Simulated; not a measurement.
Theory: DFT PBE, scalar-relativistic, plane waves, PAW. All cells share a 420 eV cutoff and Γ-centred k meshes spaced at most about 0.3 Å⁻¹ (about 0.25 or finer for metals, 2π included). No spin polarisation in the final relaxations.

All energies are static (0 K, no zero-point motion). All come from trial cells, and lower structures may exist.

**Question.** Which of these relaxed structures of TaAl2N3 is the lowest in energy?
A.

```
CELL_PARAMETERS angstrom
2.88594 0.00000 0.00000
-1.44297 2.49930 0.00000
0.00000 0.00000 15.66094
ATOMIC_POSITIONS crystal
Ta 0.00000 0.00000 0.40566
Ta 0.00000 0.00000 0.59434
Al 0.00000 0.00000 0.76595
Al 0.00000 0.00000 0.07800
Al 0.00000 0.00000 0.92200
Al 0.00000 0.00000 0.23405
N 0.33333 0.66667 0.84413
N 0.33333 0.66667 0.15587
N 0.33333 0.66667 0.50000
N 0.66667 0.33333 0.00000
N 0.66667 0.33333 0.30901
N 0.66667 0.33333 0.69099
```

B.

```
CELL_PARAMETERS angstrom
2.88447 0.00000 0.00000
-1.44223 2.49802 0.00000
0.00000 0.00000 15.66368
ATOMIC_POSITIONS crystal
Ta 0.00000 0.00000 0.50000
Ta 0.00000 0.00000 0.00000
Al 0.00000 0.00000 0.82812
Al 0.00000 0.00000 0.17188
Al 0.00000 0.00000 0.32812
Al 0.00000 0.00000 0.67188
N 0.33333 0.66667 0.90273
N 0.33333 0.66667 0.25000
N 0.33333 0.66667 0.59727
N 0.66667 0.33333 0.09727
N 0.66667 0.33333 0.40273
N 0.66667 0.33333 0.75000
```

C.

```
CELL_PARAMETERS angstrom
2.89794 0.00000 0.00000
-1.44897 2.50969 0.00000
0.00000 0.00000 7.61612
ATOMIC_POSITIONS crystal
Ta 0.00000 0.00000 0.00000
Al 0.33333 0.66667 0.65455
Al 0.66667 0.33333 0.34545
N 0.66667 0.33333 0.80340
N 0.00000 0.00000 0.50000
N 0.33333 0.66667 0.19660
```

D.

```
CELL_PARAMETERS angstrom
-1.48855 1.48855 6.45921
1.48855 -1.48855 6.45921
1.48855 1.48855 -6.45921
ATOMIC_POSITIONS crystal
Ta 0.50000 0.50000 0.00000
Al 0.82864 0.82864 0.00000
Al 0.17136 0.17136 0.00000
N 0.67402 0.67402 0.00000
N 0.32598 0.32598 0.00000
N 0.00000 0.00000 0.00000
```

**Answer.** C. It has Ta and Al ordered on rock salt sites, space group P-3m1 (No. 164); the next, A, with space group P-6m2 (No. 187), lies 77 meV/atom higher. Counting N atoms around Al and Ta (those within 1.25 times the shortest such distance or 1.15 times the sum of covalent radii), the lowest and the next both have Ta 6, Al 6.

Spin–orbit coupling, which can matter for Ta, is left out. Cells relaxed within their symmetry can be saddle points. Some structure types and database cells were kept out of the candidates from the start, so a known form may be missing.

Time and hardware: 4 of the runs behind this (PBE cell relaxation; inputs of 6 to 12 atoms) took 37 s to 3 min of wall time each, on one thread of Arm Neoverse V2. Launch command: `dft run input.yaml --threads 1 --pin off --max-ram 2560MiB --backend cpu --events-out ev --progress --plain --runs-dir out`. The hosts were shared, and the program was a development build.
